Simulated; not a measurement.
Zr, omega (AlB2-type): geometry optimisation

These are results of DFT, r2SCAN, plane waves (500 eV) with PAW, scalar-relativistic, not measurements. The PAW files were generated under PBE, with cores re-solved for the functional.

k-point mesh 7×7×10, Fermi-Dirac smearing 0.05 eV, starting moments 1.00 ×3 μB. Cell and atoms relax.

Starting structure:

```xyz
3
Lattice="5.0860 0.0000 0.0000 -2.5430 4.4046 0.0000 0.0000 0.0000 3.1177" Properties=species:S:1:pos:R:3 pbc="T T T"
Zr    0.0000    0.0000    0.0000
Zr    0.0000    2.9364    1.5589
Zr    2.5430    1.4682    1.5589
```

**Question.** What cell does the relaxation end in?

**Answer.** P6/mmm with a = 5.040 Å, c = 3.154 Å (c/a = 0.626); 23.13 Å³ per atom against 23.28 at the start (-0.6 %).

**Question.** How much energy does the relaxation gain?

**Answer.** 3.7 meV per atom.

**Question.** Which magnetic state does it end in?

**Answer.** non-magnetic.

Cost: a run of the r2SCAN relaxation behind this (3 atoms in its input) took 78 s (wall time) on 2 threads of Arm Neoverse V1, with a peak memory of 0.63 GiB. The host was shared with other jobs. The program was a development build.
